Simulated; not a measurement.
Calculated with an electronic-structure code: LaNi2, single run

Run with:

```bash
dft run input.yaml --threads 1 --pin off --max-ram 2560MiB --backend cpu --events-out ev --progress --plain --runs-dir out
```

input.yaml:

```yaml
crystal:
  lattice:
    - [0.0, 3.666032, 3.666032]
    - [3.666032, 0.0, 3.666032]
    - [3.666032, 3.666032, 0.0]
  atoms:
    - { symbol: Ni, position: [0.625, 0.625, 0.625] }
    - { symbol: Ni, position: [0.125, 0.625, 0.625] }
    - { symbol: Ni, position: [0.625, 0.625, 0.125] }
    - { symbol: Ni, position: [0.625, 0.125, 0.625] }
    - { symbol: La, position: [0.0, 0.0, 0.0] }
    - { symbol: La, position: [0.25, 0.25, 0.25] }
  symmetry: { tolerance: 0.0003 }
kpoints:
  mp_grid: { grid: [4, 4, 4], shift: [0, 0, 0] }
magnetization:
  spin_polarized: true
  spin_orbit: true
scf:
  occupations: { method: fermi_dirac }
  max_iter: 60
hamiltonian:
  pseudopotentials: { kind: nc }
  xc: pbe
basis:
  ecutwfc: 420
output:
  forces: true
  stress: true
  eigenvalues: true
```

Origin of the cell: a known structure type with other elements, at an estimated volume, so it need not be a known compound.

Output:

```
Error: 2 input errors — fix all and re-run
  1. inconsistent input (magnetization.spin_orbit, magnetization.noncollinear): true requires noncollinear: true — spin–orbit coupling acts on 2-spinor wavefunctions; set both flags
  2. inconsistent input (magnetization.spin_orbit, hamiltonian.pseudopotentials.kind): true requires a fully-relativistic hamiltonian.pseudopotentials.kind (nc_fr or paw_fr), or kind: all_electron without datasets and paw, which then solves Dirac's equation on LAPW. paw_fr resolves this project's PAW files (source: dft) by j as it reads them
```

What went wrong?

It holds spin-orbit coupling on scalar files: `magnetization` typed as { spin_polarized: true, spin_orbit: true }; `hamiltonian.pseudopotentials` typed as { kind: nc }. The input was rejected before any iteration.

The run behind this (6 atoms in its input) lasted 0.01 s of wall time on one thread (processor not recorded). The program was a development build.
